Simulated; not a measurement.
# FeBO3: the cost of one run

Program: an electronic-structure code. Level of theory: DFT PBE+U (U_eff = 4 eV on Fe 3d), scalar-relativistic, plane waves, PAW. These are calculated values, not measurements.

## Step 1: The starting structure

It takes space group R-3c (No. 167, trigonal). Conventional cell: a = 4.694 Å, b = 4.694 Å, c = 14.769 Å, α = 90.00°, β = 90.00°, γ = 120.00°. Around Fe (site symmetry -3) lie 6 O at 2.07 Å. B (site symmetry 32) has 3 O at 1.38 Å as nearest neighbours. Around O (site symmetry 2) lie 1 B at 1.38 Å.

Coordinates:

```
CELL_PARAMETERS angstrom
2.34676 1.35490 4.92285
-2.34676 1.35490 4.92285
0.00000 -2.70980 4.92285
ATOMIC_POSITIONS crystal
Fe 0.00000 0.00000 0.00000
Fe 0.50000 0.50000 0.50000
B 0.25000 0.25000 0.25000
B 0.75000 0.75000 0.75000
O 0.54507 0.95493 0.25000
O 0.25000 0.54507 0.95493
O 0.95493 0.25000 0.54507
O 0.45493 0.04507 0.75000
O 0.75000 0.45493 0.04507
O 0.04507 0.75000 0.45493
```

This cell comes from an earlier session at PBE+U (U_eff = 4 eV on Fe 3d): 9.392 Å³/atom at -0.01 GPa, on a 6×6×6 mesh.

## Step 2: Coarse mesh, to find the state of the open shells

Input file input.yaml:

```yaml
crystal:
  lattice:
    - [2.3467565533, 1.3549005278, 4.9228479812]
    - [-2.3467565533, 1.3549005278, 4.9228479812]
    - [0.0, -2.7098010555, 4.9228479812]
  atoms:
    - { symbol: Fe, position: [0.0, 0.0, 0.0], spin: 5.0 }
    - { symbol: Fe, position: [0.5, 0.5, 0.5], spin: -5.0 }
    - { symbol: B, position: [0.25, 0.25, 0.25] }
    - { symbol: B, position: [0.75, 0.75, 0.75] }
    - { symbol: O, position: [0.5450691798, 0.9549308202, 0.25] }
    - { symbol: O, position: [0.25, 0.5450691798, 0.9549308202] }
    - { symbol: O, position: [0.9549308202, 0.25, 0.5450691798] }
    - { symbol: O, position: [0.4549308202, 0.0450691798, 0.75] }
    - { symbol: O, position: [0.75, 0.4549308202, 0.0450691798] }
    - { symbol: O, position: [0.0450691798, 0.75, 0.4549308202] }
basis:
  ecutwfc: 420
  ecutrho_ratio: 4
kpoints:
  mp_grid: { grid: [4, 4, 4] }
hamiltonian:
  xc: pbe
  hubbard: { sites: [{ species: Fe, l: d, u_eff: 4.0 }] }
scf:
  occupations: { method: gaussian, width: 0.05 }
output:
  forces: true
  stress: true
  eigenvalues: true
  populations: true
  hubbard: { sites: [{ species: Fe, l: d }] }
magnetization:
  spin_polarized: true
```

Started as:

```sh
> dft run input.yaml --threads 4 --pin off --max-ram 10240MiB --backend cpu --events-out ev --progress --plain --runs-dir out
```

**Question.** How long does this run take on 4 threads of Intel Xeon 6975P-C (Granite Rapids), shared host, and how much memory does it need?

About 3.3 s, with a peak of 0.6 GiB.
